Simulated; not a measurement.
# AgCl: a single-point run

Wanted: a converged single-point run for AgCl, and a check of what comes out. The structure is shown as the input types it. The cell is built on a prototype (zincblende) and needn't be the phase found in nature.

Method: density functional or hybrid calculation with the settings of its input, plane waves (as first typed).

2 further runs of the same task are left out: 2 that didn't finish.

## 1. Starting point

The structure is cubic, space group F-43m (No. 216). The conventional cell has a = 5.986 Å, b = 5.986 Å, c = 5.986 Å, α = 90.00°, β = 90.00°, γ = 90.00°. Ag (site symmetry -43m) is surrounded by 4 Cl at 2.59 Å. Cl (site symmetry -43m) is surrounded by 4 Ag at 2.59 Å.

As a file:

```
CELL_PARAMETERS angstrom
0.00000 2.99325 2.99325
2.99325 0.00000 2.99325
2.99325 2.99325 0.00000
ATOMIC_POSITIONS crystal
Ag 0.00000 0.00000 0.00000
Cl 0.25000 0.25000 0.25000
```

## 2. The run

Contents of input.yaml:

```yaml
crystal:
  lattice:
    - [0.0, 2.9932461729, 2.9932461729]
    - [2.9932461729, 0.0, 2.9932461729]
    - [2.9932461729, 2.9932461729, 0.0]
  atoms:
    - { symbol: Ag, position: [0.0, 0.0, 0.0] }
    - { symbol: Cl, position: [0.25, 0.25, 0.25] }
kpoints:
  mp_grid: { grid: [6, 6, 6] }
hamiltonian:
  xc: pbe
scf:
  occupations: { method: fixed }
  n_extra_bands: 4
  max_iter: 80
output:
  forces: true
  stress: true
  eigenvalues: true
basis:
  ecutrho_ratio: 1
```

Run with:

```console
dft run input.yaml --threads 4 --pin off --max-ram 3686MiB --backend cpu --events-out ev --progress --plain --runs-dir out
```

What happens when this is run?

The program finished normally, with warnings (cutoff below recommended). Its log warns: «basis.ecutrho_ratio = 1 (ecutrho = 420 eV) is below the records' recommended 1680 eV»

In the input, basis.ecutrho_ratio is 1. The density cutoff must be at least four times the energy cutoff of the waves.

To check: delete basis.ecutrho_ratio (the default then holds).

Of two timed runs behind this (inputs of 2 atoms), the shorter needed 0.44 s of wall time and the longer 0.47 s, on 4 threads of Arm Neoverse V1. Among them: PBE single point, 0.47 s. The hosts were shared, and the program was a development build.
